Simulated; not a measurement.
**Si started in the widest void in diamond Si, 65 atoms, charge −1**

All numbers come from an electronic-structure code (PAW, plane waves, no spin–orbit coupling) at the single k point (¼, ¼, ¼) without its symmetry partners. The atoms were relaxed with PBEsol in a fixed cell; other functionals are single points on those atoms unless said otherwise. The valence top and gap of the host come from its small cell on a dense mesh, with the band extrema sought between the mesh points, lined up by the mean potential, PBEsol gap 0.46 eV, r²SCAN gap 0.76 eV. The charge correction uses an assumed dielectric constant of 11.7.

Cell: a = 10.866 Å, b = 10.866 Å, c = 10.866 Å, α = 90.00°, β = 90.00°, γ = 90.00°.

Nearest atoms after relaxation, from the placed atom (for vacancies from the middle of the vacant sites): Si at 2.38 Å, Si at 2.42 Å, Si at 2.43 Å, Si at 2.44 Å, Si at 2.48 Å, Si at 2.49 Å, Si at 2.85 Å, Si at 3.10 Å.

Chemical potentials μ are those of reference phases of the elements at zero temperature by the same functional (the usual solids, diamond for C, grey Sn, and the molecules H2, N2, O2, F2, Cl2, Br2 and S8).

| functional | E(defect) − E(host) − Σ nμ + q·E_VBM (eV) | monopole (eV) | alignment (eV) | formation energy at E_F = VBM (eV) | moment (μB) | wall time, shared host |
| --- | --- | --- | --- | --- | --- | --- |
| PBEsol | 3.99 | 0.16 | -0.15 | 4.00 | 1.0 | 20 s on NVIDIA GB300 (relaxation) |
| r²SCAN | 5.33 | 0.16 | -0.15 | 5.34 | 1.0 | 8.7 s on NVIDIA GB300 |

(1) How does the monopole term follow by hand for this cubic cell?

r²SCAN one-electron levels near the gap (the ten most localised at most), from the host's valence top, not corrected for the charge's images:

| level (eV) | spin | filling | atoms sharing it | element of the atom with most weight |
| --- | --- | --- | --- | --- |
| 0.51 | up | 1.00 | 25.4 | spread |
| 0.52 | down | 1.00 | 25.4 | spread |
| 0.95 | up | 1.00 | 63.8 | spread |

The charge may sit partly in a band of the host, at the cell's one k point and not at the band edge; then the formation energy is too high and the charge correction doesn't apply as it stands.

One k point and a cell of this size can leave errors of several tenths of an eV in such numbers.

Answers

(1) q²·α·e²/(4πε₀)/(2εL) with the Madelung constant α = 2.837 and e²/4πε₀ = 14.40 eV·Å: 1 × 2.837 × 14.40 / (2 × 11.7 × 10.866) = 0.16 eV.
